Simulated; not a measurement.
**LaSi2: a relaxation**

The task, for LaSi2: find the bulk's equilibrium cell.

Computed with an electronic-structure code (DFT PBE, scalar-relativistic, plane waves, PAW, unless a step's input says otherwise).

1 further run of the same task is left out (set aside as unsound or not needed).

**Experimental background.**

From a printed reference work, data compilation, original work of 1971, for a bulk crystal of LaSi2: lattice constant a 4.322 Å; lattice constant c 13.86 Å.

The runs below are set against these values where they give the same quantity.

## Step 1: The system as given

Symmetry: I4_1/amd, No. 141, tetragonal system. The conventional cell has a = 4.169 Å, b = 4.169 Å, c = 14.497 Å, α = 90.00°, β = 90.00°, γ = 90.00°. La (site symmetry -4m2) has 12 Si at 3.19 Å as nearest neighbours. Around Si (site symmetry 2mm) lie 3 Si at 2.41 to 2.42 Å and 6 La at 3.19 Å.

As a file:

```cif
data_structure
_symmetry_space_group_name_H-M 'P 1'
_symmetry_Int_Tables_number 1
_cell_length_a 7.8249
_cell_length_b 7.8249
_cell_length_c 7.8249
_cell_angle_alpha 149.098
_cell_angle_beta 149.098
_cell_angle_gamma 44.267
_cell_volume 126.00
loop_
_atom_site_label
_atom_site_type_symbol
_atom_site_fract_x
_atom_site_fract_y
_atom_site_fract_z
_atom_site_occupancy
La1 La 0.00000 0.00000 0.00000 1
La2 La 0.75000 0.25000 0.50000 1
Si1 Si 0.41650 0.41650 0.00000 1
Si2 Si 0.16650 0.66650 0.50000 1
Si3 Si 0.33350 0.83350 0.50000 1
Si4 Si 0.58350 0.58350 0.00000 1
```

## Step 2: Quick check of gap, pressure and forces

input.yaml

```yaml
crystal:
  lattice:
    - [-2.0846519655, 2.0846519655, 7.2482833492]
    - [2.0846519655, -2.0846519655, 7.2482833492]
    - [2.0846519655, 2.0846519655, -7.2482833492]
  atoms:
    - { symbol: La, position: [0.0, 0.0, 0.0] }
    - { symbol: La, position: [0.75, 0.25, 0.5] }
    - { symbol: Si, position: [0.4165, 0.4165, 0.0] }
    - { symbol: Si, position: [0.1665, 0.6665, 0.5] }
    - { symbol: Si, position: [0.3335, 0.8335, 0.5] }
    - { symbol: Si, position: [0.5835, 0.5835, 0.0] }
basis:
  ecutwfc: 420
kpoints:
  mp_grid: { grid: [6, 6, 6] }
hamiltonian:
  xc: pbe
scf:
  occupations: { method: gaussian, width: 0.1 }
output:
  forces: true
  stress: true
  eigenvalues: true
```

The run is started by

```
$ dft run input.yaml --threads 4 --pin off --max-ram 10240MiB --backend cpu --events-out ev --progress --plain --runs-dir out
```

Log, cut to the lines that bear on the results:

```text
[...]
SCF converged after 6 iterations
Free energy (F): -15047.345214 eV
[...]
E sigma→0 (E₀):  -15047.335151 eV
Entropy (-TS):   -0.020127 eV (-3.354 meV/atom)
Fermi energy:    11.226356 eV
[...]
--- Forces (eV/Å), atoms counted from 1 ---
  atom   1  La     0.00000000     0.00000000     0.00000000
  atom   2  La    -0.00000000     0.00000000     0.00000000
  atom   3  Si     0.00000000     0.00000000     0.10650089
  atom   4  Si     0.00000000     0.00000000     0.10650089
  atom   5  Si     0.00000000     0.00000000    -0.10650089
  atom   6  Si     0.00000000     0.00000000    -0.10650089
[...]
--- Stress (GPa, compression-positive) ---
        3.171615       0.000000       0.000000
        0.000000       3.171615       0.000000
       -0.000000       0.000000       1.281732
  P = ⅓ Tr σ = 2.5417 GPa (25.417 kbar)
--- Band table (eV; the first three rows and the last of 30) ---
  k-point 0: bands = ["-21.0775", "-21.0342", "-5.3462", "-4.7808", "-4.7808", "-4.7702", "-4.7702", "-4.6878", "-0.0229", "2.4624", "3.1222", "7.9380", "7.9380", "8.1673", "8.6866", "9.1606", "9.1606", "10.4362", "10.6146", "10.7515", "12.1009", "12.5233", "12.5233", "12.6026", "12.6026"]
[...]
```

Wall time 2.6 s (4 threads of Intel Xeon Platinum 8488C (Sapphire Rapids), shared host); peak memory 0.54 GiB.

The probe gives pressure 2.5 GPa, largest force 0.11 eV/Å, gap on this mesh none (metal). The gap decides the next run's mesh: 12×12×12 points.

(Part 1 of 3 ends here.)
